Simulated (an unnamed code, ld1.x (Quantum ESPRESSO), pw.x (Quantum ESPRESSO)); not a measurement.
platinum (Pt): does the PAW potential hold in the solid?

ld1.x (Quantum ESPRESSO) 7.5 input, shortened:

```
&input
   title='Pt', zed=78., rel=1, dft='PBE', iswitch=3,
   config='[Xe] 4f14 5d9 6s0.5 6p0'
 /
 &inputp
   pseudotype=3, lpaw=.true., tm=.true., lloc=-1, rcloc=2.20,
   nlcc=.true., new_core_ps=.true., rcore=1.30,
   which_augfun='PSQ', rmatch_augfun_nc=.true.
 /
6
6S  1  0   0.50   0.00  2.20  2.55  0.0
6S  1  0   0.00   0.05  2.20  2.55  0.0
6P  2  1   0.00   0.00  2.85  3.25  0.0
6P  2  1   0.00   1.20  2.85  3.25  0.0
5D  3  2   9.00   0.00  1.60  1.85  0.0
5D  3  2   0.00   4.00  1.60  1.85  0.0
 &test
   configts(1)='5d9 6s0.5 6p0'
 /
```

Atomic tests: cutoffs needed: 35 Ry and 50 Ry (the cutoffs (Ry, on a coarse ladder) from which the occupation-weighted sum of valence levels, in a spherical-Bessel basis at the reference potential, stays within 10 and 1 mRy of its value at 400 Ry); ghost test: no extra level below or beside the all-electron valence levels (s, p, d, f tested) (spherical-Bessel basis up to 400 Ry, 20 bohr box); largest excitation error: -224 meV (all-electron minus pseudo) for 5d7 6s0 6p0, out of 7 test configurations.

Crystal test: diamond Pt in pw.x 7.5, no spin, 8³ k-points, Fermi–Dirac smearing 0.01 Ry, cutoffs 60/480 Ry. The reference is all-electron LAPW (unnamed code) with the same functional, mesh and smearing; V0 and B0 come from Birch–Murnaghan fits to the pressures at five volumes. Errors are pseudo minus all-electron; Δ is the rms difference of the E(V) curves that follow from these fits, minima aligned, over ±6 % about the mean V0. Mesh and smearing are coarse, so the numbers serve the comparison and aren't converged zero-temperature values; the lattice is a test structure that the element need not adopt.

| V (Å³/atom) | P all-electron (GPa) | P pseudo (GPa) |
| --- | --- | --- |
| 22.974 | 6.61 | 6.97 |
| 23.578 | 3.04 | 3.32 |
| 24.183 | -0.00 | 0.23 |
| 24.788 | -2.58 | -2.39 |
| 25.392 | -4.77 | -4.62 |

All-electron: a0 = 5.784 Å (V0 = 24.18 Å³/atom), B0 = 111.9 GPa.

Pseudopotential: mean pressure error (GPa): +0.24; a0 (Å): 5.787; a0 error (%): +0.07; B0 error (%): +0.6; Δ (meV/atom): 1.3. The largest radius (3.25 bohr) exceeds half the bond length (2.37 bohr), so the spheres overlap, which is one possible source of error among others.

At the middle volume, how do free energy and pressure move when the wave cutoff is lowered (ecutrho held at 480 Ry)?

```json
{"cutoff (Ry)": "27", "shift of F (meV/atom)": "+313.6", "shift of P (GPa)": "-12.54"}
{"cutoff (Ry)": "36", "shift of F (meV/atom)": "+60.2", "shift of P (GPa)": "-0.05"}
{"cutoff (Ry)": "48", "shift of F (meV/atom)": "+12.5", "shift of P (GPa)": "-0.71"}
```

The 8 pw.x runs together took about 4.4 min on one core of a shared server CPU.
